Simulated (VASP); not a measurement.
# BAs in VASP: one cell, several levels of theory

Aim: gap, levels, forces and stress of BAs built on the zincblende prototype, under -2.9 % shear in the xy plane at fixed geometry. Runs: PBE, r2SCAN. The results are then set beside those of the unnamed code for the same cell.

Program: VASP 6.6.1. PAW datasets, plane waves. No spin polarisation and no zero-point or thermal motion.

### 1 Starting point

The cell comes from an earlier relaxation with r2SCAN in another program, then strained, with the atoms relaxed again.

It is orthorhombic, Imm2 (No. 44); conventional cell a = 3.334 Å, b = 3.431 Å, c = 4.784 Å, 13.68 Å³ an atom. B has 4 As at 2.06–2.08 Å; As has 4 B at 2.06–2.08 Å.

The structure in full:

```
CELL_PARAMETERS angstrom
-0.03432 2.39187 2.39187
2.39187 -0.03432 2.39187
2.35754 2.35754 0.00000
ATOMIC_POSITIONS crystal
B 0.99884 0.99884 0.00116
As 0.25116 0.25116 0.24884
```

### 2 PBE at this geometry

INCAR

```
ENCUT = 520.000000
SIGMA = 0.020000
EDIFF = 1.00e-07
GGA = PE
PREC = Accurate
IBRION = -1
ISIF = 2
ISMEAR = -1
NBANDS = 11
NELM = 120
NSW = 0
LASPH = .TRUE.
LCHARG = .TRUE.
LELF = .TRUE.
LWAVE = .FALSE.
LREAL = .FALSE.
```

KPOINTS

```
KPOINTS created by Atomic Simulation Environment
0
Gamma
10 10 10
0 0 0
```

KPOINTS_OPT

```
special points
7
Reciprocal
0.0000000000 0.0000000000 0.0000000000 1
-0.5000000000 -0.5000000000 0.0000000000 1
-0.3750000000 -0.3750000000 0.2500000000 1
-0.3750000000 0.0000000000 0.3750000000 1
0.0000000000 0.0000000000 0.5000000000 1
-0.5000000000 -0.2500000000 0.2500000000 1
0.4218750000 0.4218750000 0.0000000000 1
```

POSCAR

```
B  As
 1.0000000000000000
    -0.0343233001250001    2.3918676037750002    2.3918676037753590
     2.3918676037750002   -0.0343233001250001    2.3918676037753590
     2.3575443036000001    2.3575443036000001   -0.0000000000492827
 B   As
   1   1
Cartesian
 -0.0000000000000580 -0.0000000000000580 -0.0055508510995682
  1.1787721518125580  1.1787721518125580  1.2014846529749272
```

Potentials: the recommended PBE PAW datasets, 8 valence electrons in the neutral cell.

Started as:

```bash
$ mpirun -np 1 vasp_std
```

Standard output, without the iteration lines:

```text
POSCAR found type information on POSCAR B As
 POSCAR found :  2 types and       2 ions
 LDA part: xc-table for (Slater+PW92), standard interpolation
 POSCAR, INCAR and KPOINTS ok, starting setup
 FFT: planning ... GRIDC
 FFT: planning ... GRID_SOFT
 FFT: planning ... GRID
 WAVECAR not read
 entering main loop
 Start KPOINTS_OPT (optional k-point list driver)
k-point batch [1-7\7]
```

OSZICAR:

```text
N       E                     dE             d eps       ncg     rms          rms(c)
DAV:   1     0.118047190392E+02    0.11805E+02   -0.37970E+03  3770   0.641E+02
DAV:   2    -0.113318055918E+02   -0.23137E+02   -0.22183E+02  4900   0.104E+02
DAV:   3    -0.120284421397E+02   -0.69664E+00   -0.69509E+00  4691   0.166E+01
DAV:   4    -0.120302941018E+02   -0.18520E-02   -0.18519E-02  4185   0.974E-01
DAV:   5    -0.120302969732E+02   -0.28713E-05   -0.28713E-05  4481   0.412E-02    0.491E+00
DAV:   6    -0.114630163281E+02    0.56728E+00   -0.15732E+00  4020   0.509E+00    0.238E+00
DAV:   7    -0.114042661347E+02    0.58750E-01   -0.19052E-01  4424   0.214E+00    0.982E-01
DAV:   8    -0.113975250594E+02    0.67411E-02   -0.20254E-02  4329   0.809E-01    0.986E-02
DAV:   9    -0.113978337470E+02   -0.30869E-03   -0.78975E-04  4299   0.163E-01    0.578E-02
DAV:  10    -0.113979848371E+02   -0.15109E-03   -0.18845E-04  3990   0.840E-02    0.117E-02
DAV:  11    -0.113979907119E+02   -0.58748E-05   -0.54376E-06  4623   0.158E-02    0.984E-03
DAV:  12    -0.113979910819E+02   -0.37006E-06   -0.24030E-06  3981   0.896E-03    0.264E-03
DAV:  13    -0.113979911288E+02   -0.46906E-07   -0.73797E-08  3961   0.179E-03
   1 F= -.11397991E+02 E0= -.11397991E+02  d E =-.112475E-10
       N       E                     dE             ncg
DAV:   1     0.147607988227E+04   -0.19523E+04      154
DAV:   2     0.131092083113E+04   -0.16516E+03      224
DAV:   3     0.130540526587E+04   -0.55156E+01      193
DAV:   4     0.130538599353E+04   -0.19272E-01      195
DAV:   5     0.130538595079E+04   -0.42743E-04      187
DAV:   6     0.130538595065E+04   -0.13819E-06      200
DAV:   7     0.130538595065E+04   -0.49158E-09      181
```

The lines after F= are the extra pass for the points of KPOINTS_OPT, at fixed density; their E is not a total energy.

OUTCAR, selected sections:

```text
k-points           NKPTS =    171   k-points in BZ     NKDIM =    171   number of bands    NBANDS=     11

   NELECT =       8.0000    total number of electrons

   dimension x,y,z NGX =    28 NGY =   28 NGZ =   28
   dimension x,y,z NGXF=    56 NGYF=   56 NGZF=   56

  energy-cutoff  :      520.00
  volume of cell :       27.36
      direct lattice vectors                 reciprocal lattice vectors
    -0.034323300  2.391867604  2.391867604    -0.206084360  0.206084360  0.209041671
     2.391867604 -0.034323300  2.391867604     0.206084360 -0.206084360  0.209041671
     2.357544304  2.357544304 -0.000000000     0.212085092  0.212085092 -0.209041671

 k-points in reciprocal lattice and weights: KPOINTS created by Atomic Simulation Env
   0.00000000  0.00000000  0.00000000       0.001
   0.10000000  0.00000000 -0.00000000       0.004
   0.20000000  0.00000000 -0.00000000       0.004
   0.30000000  0.00000000  0.00000000       0.004
   0.40000000  0.00000000 -0.00000000       0.004
   0.50000000  0.00000000  0.00000000       0.002
   0.10000000  0.10000000 -0.00000000       0.002
   0.20000000  0.10000000 -0.00000000       0.004
[... 163 more k-points ...]

 E-fermi :   6.5524

 k-point     1 :       0.0000    0.0000    0.0000
  band No.  band energies     occupation
      1      -9.2838      2.00000
      2       5.9801      2.00000
      3       6.0710      2.00000
      4       6.1917      2.00000
      5       9.1320      0.00000
      6       9.2648      0.00000
      7       9.5825      0.00000
      8      10.8118      0.00000
      9      15.6603      0.00000
     10      19.0125      0.00000
     11      19.0297      0.00000

 k-point     2 :       0.1000    0.0000   -0.0000
  band No.  band energies     occupation
      1      -9.1242      2.00000
      2       4.5708      2.00000
      3       5.7586      2.00000
      4       5.9029      2.00000
      5       9.4320      0.00000
      6       9.7418      0.00000
      7       9.9551      0.00000
      8      11.5439      0.00000
      9      16.2596      0.00000
     10      17.9439      0.00000
     11      18.0777      0.00000

 k-point     3 :       0.2000    0.0000   -0.0000
  band No.  band energies     occupation
      1      -8.6542      2.00000
      2       2.2141      2.00000
      3       5.2188      2.00000
      4       5.3417      2.00000
      5       9.3958      0.00000
      6      10.3817      0.00000
      7      10.6324      0.00000
      8      13.1764      0.00000
      9      17.1099      0.00000
     10      17.3680      0.00000
     11      17.4451      0.00000

 k-point     4 :       0.3000    0.0000    0.0000
  band No.  band energies     occupation
      1      -7.9115      2.00000
      2      -0.0388      2.00000
      3       4.7413      2.00000
      4       4.8373      2.00000
      5       9.1614      0.00000
      6      10.8138      0.00000
      7      11.0204      0.00000
      8      14.4892      0.00000
      9      17.3287      0.00000
     10      17.6791      0.00000
     11      17.9285      0.00000

 k-point     5 :       0.4000    0.0000   -0.0000
  band No.  band energies     occupation
      1      -7.0317      2.00000
      2      -1.8631      2.00000
      3       4.4351      2.00000
      4       4.5104      2.00000
      5       8.9903      0.00000
      6      10.8792      0.00000
      7      11.0593      0.00000
      8      14.9813      0.00000
      9      18.0464      0.00000
     10      19.0097      0.00000
     11      19.4352      0.00000

 k-point     6 :       0.5000    0.0000    0.0000
  band No.  band energies     occupation
      1      -6.5277      2.00000
      2      -2.6869      2.00000
      3       4.3311      2.00000
      4       4.3987      2.00000
      5       8.9308      0.00000
      6      10.8545      0.00000
      7      11.0294      0.00000
      8      15.0156      0.00000
      9      18.6921      0.00000
     10      20.3029      0.00000
     11      20.8410      0.00000

 k-point     7 :       0.1000    0.1000   -0.0000
  band No.  band energies     occupation
      1      -9.0656      2.00000
      2       5.0685      2.00000
      3       5.1066      2.00000
      4       5.4059      2.00000
      5       8.8319      0.00000
      6      10.2562      0.00000
      7      10.5898      0.00000
      8      11.5146      0.00000
      9      16.4533      0.00000
     10      16.7835      0.00000
     11      19.2678      0.00000

 k-point     8 :       0.2000    0.1000   -0.0000
  band No.  band energies     occupation
      1      -8.6929      2.00000
      2       2.9554      2.00000
      3       4.7946      2.00000
      4       4.9865      2.00000
      5       8.9690      0.00000
      6      10.5193      0.00000
      7      11.4218      0.00000
      8      12.4438      0.00000
      9      16.1037      0.00000
     10      17.6543      0.00000
     11      18.8586      0.00000

 k-point     9 :       0.3000    0.1000   -0.0000
  band No.  band energies     occupation
      1      -8.0318      2.00000
      2       0.6995      2.00000
      3       4.3228      2.00000
      4       4.4585      2.00000
      5       9.4470      0.00000
      6      10.5083      0.00000
      7      11.8979      0.00000
      8      13.1131      0.00000
      9      16.7991      0.00000
     10      18.3141      0.00000
     11      19.0293      0.00000

 k-point    10 :       0.4000    0.1000   -0.0000
  band No.  band energies     occupation
      1      -7.1719      2.00000
      2      -1.2611      2.00000
      3       3.8998      2.00000
      4       4.0810      2.00000
      5       9.5297      0.00000
      6      10.6693      0.00000
      7      11.8676      0.00000
      8      14.0007      0.00000
      9      17.4185      0.00000
     10      19.0461      0.00000
     11      20.2241      0.00000

 k-point    11 :       0.5000    0.1000    0.0000
  band No.  band energies     occupation
      1      -6.4599      2.00000
      2      -2.4802      2.00000
      3       3.4801      2.00000
      4       4.0927      2.00000
      5       9.5265      0.00000
      6      10.7843      0.00000
      7      11.6261      0.00000
      8      14.9854      0.00000
      9      17.9275      0.00000
     10      19.8867      0.00000
     11      20.8675      0.00000

[... the tables of k-points 12 to 171 left out ...]

  Total        0.5059081      0.5059081      0.4809329      0.7490107     -0.0000000     -0.0000000
  in kB       29.6230809     29.6230809     28.1606797     43.8577802     -0.0000000     -0.0000000
  external PRESSURE =      29.1356139 kB  Pullay stress =       0.0000000 kB

 POSITION                                       TOTAL-FORCE (eV/Angst)
 -----------------------------------------------------------------------------------
      2.35754      2.35754      4.77818        -0.000000     -0.000000     -0.029487
      1.17877      1.17877      1.20148         0.000000      0.000000      0.029487
 -----------------------------------------------------------------------------------
    total drift:                               -0.000000     -0.000000      0.000247

  FREE ENERGIE OF THE ION-ELECTRON SYSTEM (eV)
  ---------------------------------------------------
  free  energy   TOTEN  =       -11.3979911288 eV

  energy  without entropy=      -11.3979911288  energy(sigma->0) =      -11.39799113
```

Hardware: 1 MPI rank of Intel Xeon 6975P-C, shared host.

The levels at the points of KPOINTS_OPT are read from vasprun.xml.

Levels at the named points, in eV from the top of band v (v: the last filled band by count, c: the next):

| point | v−1 | v | c | c+1 |
| --- | --- | --- | --- | --- |
| Γ | -0.12 | 0.00 | 2.94 | 3.07 |
| X | -4.38 | -3.95 | 1.04 | 1.63 |
| U | -5.99 | -3.77 | 1.66 | 5.85 |
| K | -6.03 | -3.58 | 1.93 | 5.42 |
| L | -2.04 | -1.99 | 2.36 | 4.51 |
| W | -5.57 | -5.28 | 5.06 | 5.79 |

PBE gives an indirect gap of 1.00 eV, from Γ to (0.42, 0.42, 0.00); the least direct gap is 2.94 eV. Pressure: 2.91 GPa, and the largest force is 0.029 eV/Å, on atom 1 (B).

Axes a, b and c in the maps are those of this run's conventional cell (a, b, c = 3.334, 3.431, 4.784 Å).

Density in a lattice plane of the grid's cell (edges 3.33 and 4.78 Å, at 0.500 of the third edge), which holds B and As.

Values in e/Å³, 12 rows by 8 columns:
```
 0.54  0.46  0.24  0.10  0.06  0.10  0.24  0.46
 0.22  0.48  0.42  0.18  0.11  0.18  0.42  0.48
-0.28  0.29  0.58  0.34  0.23  0.34  0.58  0.29
 0.24  0.58  0.74  0.57  0.48  0.57  0.74  0.57
 0.54  0.62  0.71  0.78  0.65  0.78  0.71  0.62
 0.26  0.32  0.51  0.66  0.30  0.66  0.51  0.32
 0.10  0.14  0.30  0.56  0.63  0.56  0.30  0.14
 0.04  0.07  0.17  0.34  0.47  0.34  0.17  0.07
 0.03  0.04  0.09  0.17  0.22  0.17  0.09  0.04
 0.04  0.05  0.06  0.09  0.10  0.09  0.06  0.05
 0.10  0.08  0.06  0.05  0.05  0.05  0.06  0.08
 0.26  0.21  0.11  0.06  0.04  0.06  0.11  0.21
```
Columns run along the first of these edges and rows up along the second, over one cell in 8 and 12 even steps from the bottom left corner. Atoms in the plane (fractional): B at (0.50, 0.50), As at (0.00, 0.75).

ELF in the same plane.

Ten even steps from '0' (0.01) to '9' (0.93):
```
7765320000023567
7776531000135677
6777653111356777
4567765323567765
3468887545788864
4579998767899975
6789999767999987
7899998545899998
7789986202689987
5677863000368776
2345653101356543
1123444434444321
0012345666543210
0001235565532100
0000123444321000
0000011222110000
0000000000000000
1000000000000000
3221000000000122
5543100000001345
```
Columns run along the first of these edges and rows up along the second, over one cell in 16 and 20 even steps from the bottom left corner. Atoms in the plane (fractional): B at (0.50, 0.50), As at (0.00, 0.75).

Both are smooth fields of the valence electrons: close to the nuclei they are not physical.

Outside the cores ELF peaks at 0.93 on the B–As line, 0.9 Å from B.

(Part 1 of 2 ends here.)

Wall-clock times with 2 atoms in the input: PBE single point, 24 s; r2SCAN single point, 1.7 min. They ran on one MPI rank of Intel Xeon 6975P-C. This isn't a like-for-like benchmark. The machines were shared with other jobs.
